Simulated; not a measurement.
## Structure search: one SiO2 candidate

These are results of DFT PBE+D3(BJ), scalar-relativistic, plane waves, PAW, not measurements. Cutoff 420 eV, Gaussian smearing, Γ-centred meshes. In-plane cell and atoms relax first on a coarse mesh and then on a converged one. The steps can't lower the symmetry of their start. No spin polarisation.

A trial structure of SiO2 was built thus: sheets of the MnO2 type as a bilayer (elements of the layers in order: SiO2 (MnO2 type), SiO2 (MnO2 type)). A sheet's type names the database crystal that the layer was cut from. Lengths were set from tabulated atomic sizes, so they are only a guess.

The sheet is periodic along a and b; c holds vacuum.

```xyz
6
Lattice="2.6093 0.0000 0.0000 -1.3046 2.4016 0.0000 0.0000 0.0000 21.0000" Properties=species:S:1:pos:R:3 pbc="T T F"
Si    1.3046    0.2976    8.1576
Si    1.3046    0.2976   12.8184
O     1.3046    2.0572    9.1950
O     0.0000    0.9533    7.1441
O     1.3046    2.0572   13.8559
O     0.0000    0.9533   11.8050
```

Formation energies are uncorrected and refer to the elements' standard structures at the same level (O₂ as a molecule).

Problem. Which structure results?

Solution. The symmetry goes from cm11 (No. 13) to p-3m1 (No. 72). The area per atom stays near 1.0 Å². The shortest distance goes from 1.78 Å (Si–O) to 1.80 Å (Si–O). The energy falls by about 0.17 eV/atom (the start's value is from the coarse mesh). The program sets the height of the box itself, so the height of the cell differs between start and end. In-plane cell: a = 2.688 Å, b = 2.688 Å, γ = 120.0°, thickness 6.47 Å between the outermost nuclei. Si at height 0.92 Å has 6 O at 1.80 Å; O at height 1.83 Å has 3 Si at 1.80 Å; O at height 0.00 Å has 3 Si at 1.80 Å.

```yaml
crystal:
  periodic: [true, true, false]
  lattice:
    - [2.68753, 0.00000, 0.00000]
    - [-1.34376, 2.32748, 0.00000]
    - [0.00000, 0.00000, 37.22345]
  atoms:
    - { symbol: Si, position: [0.56234, 0.12468, 0.21975] }
    - { symbol: Si, position: [0.56346, 0.12691, 0.34420] }
    - { symbol: O, position: [0.89570, 0.79141, 0.24435] }
    - { symbol: O, position: [0.22902, 0.45803, 0.19509] }
    - { symbol: O, position: [0.89681, 0.79363, 0.36885] }
    - { symbol: O, position: [0.23013, 0.46026, 0.31959] }
```

Problem. Give its energy and gap.

Solution. The energy over the elements is −2.511 eV/atom. The gap on the 12×12×1 mesh of the 6-atom cell is 6.46 eV.

A negative formation energy is needed for stability but isn't enough: competing phases decide.

The last run used Gaussian smearing of 0.02 eV. Kohn–Sham gaps at this level usually fall short of measured ones. A structure relaxed within its symmetry needn't be a true minimum.

Wall time of the runs with 6 atoms in the input, where recorded: PBE+D3(BJ) single point, 8 s; PBE+D3(BJ) cell relaxation (2 runs), 49 to 68 s each. They ran on one thread of Intel Xeon 6975P-C (Granite Rapids). Launch command: `dft run input.yaml --threads 1 --pin off --max-ram 2560MiB --backend cpu --events-out ev --progress --plain --runs-dir out`. Each time covers all that its run computed. The hosts were shared, and the program was a development build.
